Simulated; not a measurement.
Computed with DFT PBE, scalar-relativistic, plane waves, PAW. All cells share a 420 eV cutoff and Γ-centred k meshes spaced at most about 0.3 Å⁻¹ (about 0.25 or finer for metals, 2π included). Collinear spin in cells that started with moments and kept them past the coarse steps, no spin elsewhere.

Each of these unrelaxed guesses is relaxed in cell and atoms within its symmetry. A guess keeps its type if space group and coordination stay and the shape of the cell changes little (axis ratios within about 15 %, angles within 6°); the volume may change.

1. AlInC2N2

Space group P-1 (No. 2). a = 3.984 Å, b = 4.185 Å, c = 8.684 Å, α = 82.40°, β = 89.54°, γ = 68.79°
```json
{"atom": "Al", "site": "1a", "symmetry": "-1", "x": "0.0000", "y": "0.0000", "z": "0.0000"}
{"atom": "In", "site": "1h", "symmetry": "-1", "x": "0.5000", "y": "0.5000", "z": "0.5000"}
{"atom": "C", "site": "2i", "symmetry": "1", "x": "0.8177", "y": "0.1823", "z": "0.1823"}
{"atom": "N", "site": "2i", "symmetry": "1", "x": "0.7039", "y": "0.2961", "z": "0.2961"}
```

2. Fe2Co3 (collinear spin from parallel moments)

Space group I4/mmm (No. 139). a = 2.482 Å, b = 2.482 Å, c = 17.549 Å, α = 90.00°, β = 90.00°, γ = 90.00°
| atom | site | symmetry | x | y | z |
| --- | --- | --- | --- | --- | --- |
| Fe | 4e | 4mm | 0.5000 | 0.5000 | 0.4000 |
| Co | 4e | 4mm | 0.5000 | 0.5000 | 0.2000 |
| Co | 2b | 4/mmm | 0.5000 | 0.5000 | 0.0000 |

Q: Which guesses survive the relaxation?

A: Guess 2 keeps its type.

```csv
guess,kept,start group,end group,V start (Å³/atom),V end,"b/a and c/a, end over start",nearest neighbours start,nearest neighbours end
1,no,P-1,Cmmm,22.3,16.0,-,"Al 2, C 1, In 2, N 1","Al 2, C 1, In 4, N 1"
2,yes,I4/mmm,I4/mmm,10.8,11.3,"1.00, 0.98","Co 12, Fe 12","Co 12, Fe 12"
```

Neighbours count within 15 % of an atom's shortest distance; end groups are read at 0.02 Å (0.05 Å in metals).

A magnetic state wasn't ruled out in cells without spin, among them AlInC2N2 Cmmm. The magnetic state reached may not be the lowest. Cells relaxed within their symmetry can be saddle points.

Of two of the runs behind this (PBE cell relaxation; inputs of 5 to 6 atoms), the shorter needed 43 s of wall time and the longer 11 min, on 1 to 4 threads of Arm Neoverse V1 or Intel Xeon 6975P-C (Granite Rapids). Launch command of the longer: `dft run input.yaml --threads 4 --pin off --max-ram 8192MiB --backend cpu --events-out ev --progress --plain --runs-dir out`. The hosts were shared, so the times are rough. The program was a development build.
